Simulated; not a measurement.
# A single-point run on KI

Aim: for KI, a crystal from a database, its volume scaled a little, find its forces and stress, its levels, and how its atoms share the electrons. The atoms and the cell stay fixed.

Method: DFT, r2SCAN, no spin polarisation, plane waves, PAW.

**The experiment to reproduce.**

A printed reference work, monograph reports, for a bulk crystal of KI: band gap 6.32 eV.

How close the calculation comes is told below.

**1. The cell**

The structure is cubic, space group Fm-3m (No. 225). The conventional cell has a = 6.999 Å, b = 6.999 Å, c = 6.999 Å, α = 90.00°, β = 90.00°, γ = 90.00°. K (site symmetry m-3m) has 6 I at 3.50 Å as nearest neighbours. I (site symmetry m-3m) is surrounded by 6 K at 3.50 Å.

The coordinates stand in the input below.

The run starts from a saved solution of this cell (checkpoint.read), perhaps found on another mesh.

**2. Self-consistent run**

The input, input.yaml:

```yaml
crystal:
  lattice:
    - [0.0, 3.49944, 3.49944]
    - [3.49944, 0.0, 3.49944]
    - [3.49944, 3.49944, 0.0]
  atoms:
    - { symbol: K, position: [0.0, 0.0, 0.0] }
    - { symbol: I, position: [0.5, 0.5, 0.5] }
  symmetry: { tolerance: 0.0003 }
kpoints:
  mp_grid: { grid: [6, 6, 6], shift: [0, 0, 0] }
  band_path:
    path:
      - [0.0, 0.0, 0.0]
      - [0.5, 0.0, 0.5]
      - [0.625, 0.25, 0.625]
      - [0.375, 0.375, 0.75]
      - [0.0, 0.0, 0.0]
      - [0.5, 0.5, 0.5]
      - [0.5, 0.25, 0.75]
      - [0.5, 0.0, 0.5]
    npoints: 20
magnetization:
  spin_polarized: false
scf:
  occupations: { method: fermi_dirac, width: 0.1383 }
  lower_state_search: "off"
  max_iter: 200
hamiltonian:
  pseudopotentials: { kind: paw }
  xc: r2scan
basis:
  ecutwfc: 500
  fft_grid_basis: typed
output:
  forces: true
  stress: true
  eigenvalues: true
  bader: true
  populations: true
  elf: true
  write_potential: true
  volumetric_format: npy
  dos:
    e_range: [-12, 8]
    de: 0.05
    projected: { site_lists: { I: [I], K: [K] } }
  write_density: true
checkpoint:
  read: saved_state
```

Launch:

```
dft run input.yaml --threads 1 --pin off --max-ram 2560MiB --backend cpu --events-out ev --progress --plain --runs-dir out
```

The program printed:

```text
Warning: RAYON_NUM_THREADS=1 ignored (pool sized by the plan → 1); use --threads N
Engine: dft, aarch64-unknown-linux-gnu
Pseudopotentials: kind: paw
Pseudopotential: K, paw, valence charge 9, recommended cutoff 500 eV (meta_gga), K.paw
Pseudopotential: I, paw, valence charge 17, recommended cutoff 500 eV (meta_gga), I.paw
Functional definition: r2SCAN
  parameter k0 = 0.174
  parameter k1 = 0.065
  parameter a1 = 4.9479
  exchange = r2scan_x(k0 = k0, k1 = k1, a1 = a1)
  correlation = r2scan_c
Crystal: 2 atoms, lattice volume = 85.709 Å³
Basis set: ecut = 500 eV, 2109 PW (Γ), exchange–correlation on 160×160×160 points (64 copies of the dense FFT grid, shifted against one another)
Bands: 17, of which v1, the nominal top of the filled ones, is band 13 counted from 1 (12 counted from 0)
Symmetry: 48 space group operations
Space group: Fm-3m (ITA 225), of the structure as read, at distance tolerance 1.3e-3 Å
k-points: 16 of 216
Non-local potential: K, projectors of the file, l = 0: 3, l = 1: 2, l = 2: 2
Non-local potential: I, projectors of the file, l = 0: 2, l = 1: 2, l = 2: 2, l = 3: 2
PAW form: soft (Blöchl's): semilocal exchange-correlation on the pseudo side does not see the compensation charge
PAW frozen core: K, regenerated for the run's functional (the file was generated under x = pbe(κ = 0.804, μ = 0.2195149727645171), c = pbe(β = 0.06672455060314922))
PAW frozen core: I, regenerated for the run's functional (the file was generated under x = pbe(κ = 0.804, μ = 0.2195149727645171), c = pbe(β = 0.06672455060314922))
PAW one-centre angular grid: K, 302 points (default); XC on 160 Gauss nodes
PAW one-centre angular grid: I, 590 points (default); XC on 160 Gauss nodes
Initial density: read from a saved state, or passed on in memory by an earlier SCF of this step, an earlier step, the calling program or the single point that the run made first
Initial wavefunctions: pseudopotential atomic-orbital guess
Functional: x = r2scan, c = r2scan; τ floored in thin density (d = 2e-4 eV/Å³)
iter 1 solved again at ethr=1.20e-6 eV; its pass at ethr=3.10e-3 eV (dr2=3.13e-4 eV) is discarded
SCF iter   1: F=-9073.915642 eV  HF=-9073.915128 eV  |F-HF|=5.14e-4  |Δ(HF+E_count)|=         —  Δρ=5.28e-4  dr2=1.29e-4  dr2_τ=3.25e-5  ethr=1.20e-6  ⟨swp⟩=2.5  Hψ=2357  notcnv=0
preconditioner: auto → none  [insulator: Δε(μ)=4.688 eV  Ē_g=14.599 eV  σ=0.138 eV  W_gap=1.00  n_scr=14 (ndim 8)  ℏωp=15.0 eV  f_vac=0.124  D(μ)=0.00/eV (n_scr^D=0)  ε∞_Penn≈2.1]
SCF iter   2: F=-9073.915734 eV  HF=-9073.915687 eV  |F-HF|=4.72e-5  |Δ(HF+E_count)|=   5.59e-4  Δρ=2.68e-4  dr2=2.60e-5  dr2_τ=1.46e-5  ethr=4.94e-7  ⟨swp⟩=2.0  Hψ=464  notcnv=0
SCF iter   3: F=-9073.915748 eV  HF=-9073.915734 eV  |F-HF|=1.34e-5  |Δ(HF+E_count)|=   4.69e-5  Δρ=1.07e-4  dr2=3.94e-6  dr2_τ=2.41e-6  ethr=1.00e-7  ⟨swp⟩=2.0  Hψ=384  notcnv=0
SCF iter   4: F=-9073.915750 eV  HF=-9073.915750 eV  |F-HF|=1.46e-7  |Δ(HF+E_count)|=   1.55e-5  Δρ=1.17e-5  dr2=2.18e-7  dr2_τ=7.09e-9  ethr=1.52e-8  ⟨swp⟩=2.0  Hψ=400  notcnv=0
SCF iter   5: F=-9073.915750 eV  HF=-9073.915750 eV  |F-HF|=2.97e-9  |Δ(HF+E_count)|=   5.40e-8  Δρ=2.16e-6  dr2=3.47e-9  dr2_τ=5.31e-10  ethr=3.85e-10  ⟨swp⟩=10.9  Hψ=1984  notcnv=0
SCF 1 converged in 5 iterations: F = -9073.915750 eV  dr2 = 3.47e-9
NSCF: frozen V_eff on 141 k-points
SCF converged after 5 iterations
Free energy (F): -9073.915750 eV
Harris-Foulkes:  -9073.915750 eV  (|F-HF|=2.97e-9)
Internal energy: -9073.915750 eV  (E = F + TS)
E sigma→0 (E₀):  -9073.915750 eV
Entropy (-TS):   -0.000000 eV (-0.000 meV/atom)
Fermi energy:    4.746120 eV
--- Per-component energies (eV) ---
  E_band       = -537.819655
  E_kinetic    = 443.057526
  E_local      = -2795.177984  (includes V_loc(G=0)·N_el)
  E_nonlocal   = -77.335195
  E_hartree    = 1326.551350
  E_xc         = -255.210662
  E_vxc        = -326.512277  (∫ρ·V_xc dr)
  E_paw        = -5627.541766  (= ΣΔE_a)
  E_vpaw       = -454.406197  (= ΣTr[D̂ρ^β])
  E_aug_tail   = -0.000035  (compensation charges beyond the density's cutoff)
  E_vtau       = 19.450915  (kinetic-family band-sum trace: ∫τ·v_τ [+ j·A + Jᵃ·Aᵃ] dr)
  E_ewald      = -2088.135851
  E_core_change = -0.123132  (= ΣΔE_core)
  E_smearing   = -0.000000  (= −TS)
  E_closure    = -0.000000  (closes the sum)
  Σ components = -9073.915750   (vs F -9073.915750, Δ=0.00e0)
--- Forces (eV/Å), atoms counted from 1 ---
  atom   1  K     -0.00000000     0.00000000     0.00000000
  atom   2  I      0.00000000    -0.00000000    -0.00000000
  max |Σ_I F_I| component: 6.94e-29 eV/Å
--- Stress (GPa, compression-positive) ---
        0.544874       0.000000       0.000000
        0.000000       0.544874      -0.000000
        0.000000      -0.000000       0.544874
  P = ⅓ Tr σ = 0.5449 GPa (5.449 kbar)
--- Band table (eV; the first three rows and the last of 16) ---
  k-point 0: bands = ["-41.4575", "-41.4575", "-41.4534", "-41.4534", "-41.4534", "-27.3818", "-10.1012", "-10.1012", "-10.1012", "-8.6984", "2.1535", "2.1535", "2.1535", "6.8394", "9.1997", "9.1997", "9.1997"]
  k-point 1: bands = ["-41.4576", "-41.4576", "-41.4534", "-41.4534", "-41.4534", "-27.3813", "-10.1538", "-10.1016", "-10.1016", "-8.6080", "1.7246", "2.0565", "2.0565", "7.4652", "9.1050", "9.5138", "9.5138"]
  k-point 2: bands = ["-41.4576", "-41.4576", "-41.4534", "-41.4534", "-41.4534", "-27.3801", "-10.2448", "-10.1026", "-10.1026", "-8.4388", "1.0512", "1.8765", "1.8765", "8.1011", "9.8628", "10.2808", "10.2808"]
  k-point 15: bands = ["-41.4576", "-41.4575", "-41.4534", "-41.4534", "-41.4534", "-27.3786", "-10.1545", "-10.1449", "-10.1295", "-8.4744", "1.2272", "1.5558", "1.5813", "8.2771", "9.3669", "10.1755", "11.3610"]
--- Löwdin populations: 2 sites ---
  site symbol       q [e]
     0      K      8.2950
     1      I     17.6576
  spilling = 0.001824 (of n_electrons = 26.000000)
--- Bader charges: 2 sites ---
  site symbol  charge [e]  shift [e]
     0      K      0.8291     0.0000
     1      I     -0.8291     0.0000
  estimated error of the sums over rays = 9.5e-5 e
```

Run time: 34 s. Hardware: 1 thread of an Arm CPU, shared host; peak memory 0.65 GiB.

**3. How far from equilibrium**

All forces vanish by the symmetry of the sites.

Principal stresses (compression positive): 0.54, 0.54, 0.54 GPa; their mean, the pressure, is 0.54 GPa.

**4. Band structure**

From bands.tsv, levels at the corners of the path, in eV from the valence-band top on the mesh:

| point | band 11 | band 12 | band 13 | band 14 | band 15 | band 16 |
| --- | --- | --- | --- | --- | --- | --- |
| Γ | 0.00 | 0.00 | 0.00 | 4.69 | 7.05 | 7.05 |
| X | -1.06 | -0.39 | -0.39 | 5.33 | 6.57 | 8.88 |
| U | -0.91 | -0.79 | -0.41 | 6.09 | 7.46 | 8.26 |
| K | -0.91 | -0.79 | -0.41 | 6.09 | 7.46 | 8.26 |
| Γ | 0.00 | 0.00 | 0.00 | 4.69 | 7.05 | 7.05 |
| L | -1.39 | -0.36 | -0.36 | 6.06 | 8.42 | 8.84 |
| W | -0.77 | -0.77 | -0.63 | 6.99 | 6.99 | 7.46 |
| X | -1.06 | -0.39 | -0.39 | 5.33 | 6.57 | 8.88 |

The same bands between the corners:

```
distance (1/Å)  band 13  band 14
          0.00     0.00     4.69
          0.27    -0.10     5.35
          0.54    -0.28     5.75
          0.81    -0.38     5.36
          0.96    -0.39     5.37
          1.06    -0.40     5.55
          1.15    -0.40     5.85
          1.27    -0.42     6.17
          1.44    -0.50     6.71
          1.60    -0.47     6.49
          1.76    -0.41     6.09
          2.05    -0.36     6.90
          2.34    -0.19     5.86
          2.62    -0.01     4.79
          2.87    -0.04     4.94
          3.11    -0.19     5.74
          3.34    -0.33     6.02
          3.56    -0.36     6.09
          3.75    -0.39     6.44
          3.94    -0.49     6.84
          4.13    -0.63     6.99
          4.26    -0.58     6.20
          4.40    -0.47     5.63
          4.53    -0.40     5.35
```

**5. Total and projected density of states**

Counts of states in windows (eV from the Fermi level; tetrahedra), total and projected:

| from | to | total | I p | K s |
| --- | --- | --- | --- | --- |
| -4.0 | -3.0 | 3.56 | 3.31 | 0.19 |
| -3.0 | -2.0 | 2.44 | 2.41 | 0.00 |
| -2.0 | -1.0 | 0.00 | 0.00 | 0.00 |
| -1.0 | 0.0 | 0.00 | 0.00 | 0.00 |
| 0.0 | 1.0 | 0.00 | 0.00 | 0.00 |
| 1.0 | 2.0 | 0.00 | 0.00 | 0.00 |
| 2.0 | 3.0 | 0.09 | 0.00 | 0.06 |
| 3.0 | 4.0 | 1.82 | 0.04 | 0.32 |

On the mesh the valence top lies at -2.59 eV and the conduction bottom at 2.09 eV on this scale.

**6. Atomic charges**

Gathered by element (positive charge: electrons given up): Löwdin charges also hold the electrons that the projection spills.

| element | atoms | Bader charge (e) | Bader volume (Å³) | Löwdin charge (e) |
| --- | --- | --- | --- | --- |
| K | 1 | +0.83 | 22.8 | +0.71 |
| I | 1 | -0.83 | 62.7 | -0.66 |

**7. Fields in real space**

Maps in the plane spanned by b and c at height 0.000 along a (axes of the input's cell), one cell: b runs left to right (15 points from zero), c bottom to top (15 points), 60° apart. Near the nuclei they are pseudo-fields.

Valence density. Ten steps from '0' (0.02 e/Å³) to '9' (4.05 e/Å³), finer at the low end (step k begins (100^(k/10) - 1)/99 of the way up):
```
999630000000369
898631000000136
566531000000013
233320000000000
001100000000000
000000000000000
000000000000000
000000000000000
000000000000000
000000000000110
200000000002333
531000000013566
863100000013689
996300000003699
998520000002589
```

ELF. Ten even steps from '0' (0.01) to '9' (0.88):
```
889940000000499
999950000000059
899840001210004
145410002332000
000000001343100
000000000233200
000000000012100
000121000000000
000233200000000
000134310000000
100023320001454
840001210004899
995000000005999
899400000004998
589810000001898
```

Atoms within 0.2 Å of the plane, in fractions of b and c: K at (0.00, 0.00).

Along short contacts, where the density is least:

| contact | length (Å) | minimum at (fraction) | density (e/Å³) | ELF |
| --- | --- | --- | --- | --- |
| K1–I2 | 3.499 | 0.42 | 0.067 | 0.03 |

**8. Summary of results**

| quantity | value |
| --- | --- |
| largest force | 0.000 eV/Å |
| pressure | 0.5 GPa |
| formation energy (elements from separate runs) | -1.71 eV/atom |
| gap (mesh and path) | 4.69 eV, direct |
| Bader charges | K +0.83, I -0.83 e |

The levels show a gap of 4.69 eV, direct at the points sampled; within 0.7 eV of the edges the states project mainly on I p (98 %) below and K s (75 %) and I s (16 %) above. Spin-orbit coupling is left out, and with elements this heavy it can move the gap by tenths of an eV. At the density minimum between K and I (3.50 Å) the ELF is 0.03 and the density 0.07 e/Å³, a closed-shell (ionic or weak) contact. Against the elements' reference phases (K bcc, solid I2 (Cmce); separate runs with the same functional) the formation energy is -1.71 eV per atom, which says nothing yet of rival compounds. K loses most charge (+0.83 e on average) and I gains most (-0.83 e).

Measured gap of KI: 6.32 eV (a printed reference work, monograph). This calculation gives 4.69 eV (-25.9 %). The calculation is for zero temperature, without spin-orbit coupling, at a pressure of 0.5 GPa, and reads a Kohn-Sham gap on the points sampled.
